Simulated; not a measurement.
Theory: DFT PBE, scalar-relativistic, plane waves, PAW. Settings: cutoff 420 eV, Γ-centred meshes spaced at most about 0.3 Å⁻¹, and about 0.25 Å⁻¹ or finer for metals (2π included), Gaussian smearing. No spin polarisation.

These are static total energies at zero pressure.

Two forms of HfZr₄Ge₃ were relaxed alike.

A.

```xyz
16
Lattice="-3.5407 3.5407 6.3002 3.5407 -3.5407 6.3002 3.5407 3.5407 -6.3002" Properties=species:S:1:pos:R:3 pbc="T T T"
Zr    2.4006   -1.1401    8.2014
Zr    2.4006   -1.1401    4.3990
Zr    1.1401    4.6808   -1.9012
Zr    1.1401    4.6808    1.9012
Zr    2.4006    1.1401   -1.9012
Zr    2.4006    1.1401    1.9012
Zr    1.1401    2.4006    8.2014
Zr    1.1401    2.4006    4.3990
Hf    0.0000    0.0000    6.3002
Hf    0.0000    0.0000    0.0000
Ge    0.9708    2.5699    0.0000
Ge    2.5699    0.9708    6.3002
Ge   -0.9708    2.5699    6.3002
Ge    4.5115    0.9708    0.0000
Ge    0.0000    0.0000    9.4503
Ge    0.0000    0.0000    3.1501
```

B.

```xyz
16
Lattice="8.0721 0.0000 0.0000 -4.0360 6.9906 0.0000 0.0000 0.0000 5.6229" Properties=species:S:1:pos:R:3 pbc="T T T"
Zr    3.0138    5.2200    0.0000
Zr   -1.0223    1.7706    0.0000
Zr    2.0445    0.0000    0.0000
Zr    4.0360    2.3302    1.4057
Zr    1.0223    1.7706    2.8114
Zr   -3.0138    5.2200    2.8114
Zr    6.0275    0.0000    2.8114
Zr    0.0000    4.6604    4.2171
Hf    4.0360    2.3302    4.2171
Hf    0.0000    4.6604    1.4057
Ge   -2.4647    4.2690    0.0000
Ge    4.9294    0.0000    0.0000
Ge    1.5713    2.7217    0.0000
Ge   -1.5713    2.7217    2.8114
Ge    2.4647    4.2690    2.8114
Ge    3.1427    0.0000    2.8114
```

**Question.** Which is lower in energy, and by how much?

**Answer.** B is lower, by 53 meV/atom. A has space group I4/mcm (No. 140), 19.7 Å³/atom and no gap on its mesh; B has space group P6_322 (No. 182), 19.8 Å³/atom and no gap. Counting Ge atoms around Hf and Zr (those within 1.25 times the shortest such distance or 1.15 times the sum of covalent radii; a plus sign parts nearer from farther groups; a slash parts the counts of unlike sites), A has Hf 4+2, Zr 5 and B has Hf 6, Zr 5/6. In A, Zr has 5 Ge at 2.78–2.94 Å, 4 Zr at 3.07–3.38 Å and 2 Hf at 3.27 Å; around Hf lie 4 Ge at 2.75 Å, 2 Ge at 3.15 Å and 8 Zr at 3.27 Å; around Ge on a site of symmetry m2m lie 1 Ge at 2.75 Å, 2 Hf at 2.75 Å and 6 Zr at 2.78–2.85 Å; 1 more site not described. In B, Zr on a site of symmetry 2 has 5 Ge at 2.76–3.02 Å, 8 Zr at 3.37–3.54 Å and 2 Hf at 3.37 Å; Hf is surrounded by 2 Zr at 2.81 Å, 6 Ge at 2.86 Å and 6 Zr at 3.37 Å; Ge is surrounded by 7 Zr at 2.76–3.02 Å, 2 Hf at 2.86 Å and 2 Ge at 3.33 Å; 1 more site not described. Both come from invented guesses.

Spin–orbit coupling, which can matter for Hf, is left out. Cells relaxed within their symmetry can be saddle points.
